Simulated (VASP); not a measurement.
The system is RbPd.

```
CELL_PARAMETERS angstrom
0.00000 3.09676 3.09676
3.09676 0.00000 3.09676
3.09676 3.09676 0.00000
ATOMIC_POSITIONS crystal
Rb 0.50000 0.50000 0.50000
Pd 0.00000 0.00000 0.00000
```

The cell was built by a generator and needn't be a form met in nature.

- Program: VASP 6.6.1
- Task: relaxation of cell and atoms
- Functional: PBE
- Potentials or basis: VASP PAW PBE potentials, release 64 (Rb_sv, Pd)
- Cutoff: 600 eV
- k mesh: 8 × 8 × 8
- Occupations: methfessel-paxton, width 0.2 eV
- Spin: no spin polarisation

At the start: pressure 4.0 GPa; volume 29.70 Å³/atom.

Task: Where does the relaxation end?

Result: Over 4 steps the energy falls by 78.6 meV/atom and the volume is 37.41 Å³/atom (+26.0 %); space group Fm-3m (No. 225, to 0.05 Å).

The path:
| step | energy change (eV) | largest force (eV/Å) | pressure (GPa) | volume (Å³) |
| --- | --- | --- | --- | --- |
| 1 | 0.0000 | 0.0000 | 3.96 | 59.40 |
| 2 | -0.1124 | 0.0000 | 1.74 | 65.93 |
| 3 | -0.1544 | 0.0000 | 0.38 | 72.62 |
| 4 | -0.1573 | 0.0000 | 0.06 | 74.81 |

Final structure:
```
Rb Pd
1.0
     0.00000    3.34438    3.34438
     3.34438    0.00000    3.34438
     3.34438    3.34438    0.00000
Rb Pd
1 1
Cartesian
  3.3444 3.3444 3.3444
  6.6888 6.6888 6.6888
```

Caveat: the volume moved by over 15 % at a fixed basis, so the end points are rough.

Cost: the PBE cell relaxation behind this (2 atoms in its input) took 82 s (wall time) on one MPI rank of Intel Xeon Platinum 8488C (Sapphire Rapids). Command: `mpirun -np 1 vasp_std > vasp.out`. The host was shared, so the time is rough.
